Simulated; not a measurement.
A crystal relaxed with r2SCAN in a PAW code has space group Imm2 (No. 44) and a = 3.608 Å, b = 10.971 Å, c = 5.258 Å.

```csv
atom,site,x,y,z
B,2a,0.0000,0.0000,0.0063
P,2b,0.5000,0.0000,0.7981
Xx,4d,0.5000,0.1627,0.5015
P,4d,0.0000,0.1491,0.2213
```

r2SCAN gives an indirect gap of 1.20 eV, from Γ to X; the least direct gap is 1.49 eV at X. HSE06 gives an indirect gap of 1.59 eV, from Γ to T; the least direct gap is 1.91 eV at X. The lowest empty level at X lies only 21 meV higher, so the place of the conduction bottom isn't settled. Meshes: r2SCAN 8×8×8, HSE06 6×6×6.

Task: Which element is Xx?
A. Ga
B. Tl
C. In
D. Al

Result: D. Xx is Al: an ordered 6-atom cell of Al2BP3 on the zincblende lattice (Imm2). B is surrounded by 4 P at 1.99–2.11 Å; P is surrounded by 2 B at 2.11 Å and 2 Al at 2.37 Å; Al is surrounded by 4 P at 2.33–2.37 Å; P is surrounded by 1 B at 1.99 Å and 3 Al at 2.33–2.37 Å.

All values are calculated for a non-magnetic cell, which may be hypothetical.

Run times: 6 timed runs behind this (inputs of 6 atoms) took 8.7 s to 3.7 min of wall time each (median 45 s), on 4 threads of Arm Neoverse V1. The hosts were shared with other jobs. The program was a development build.
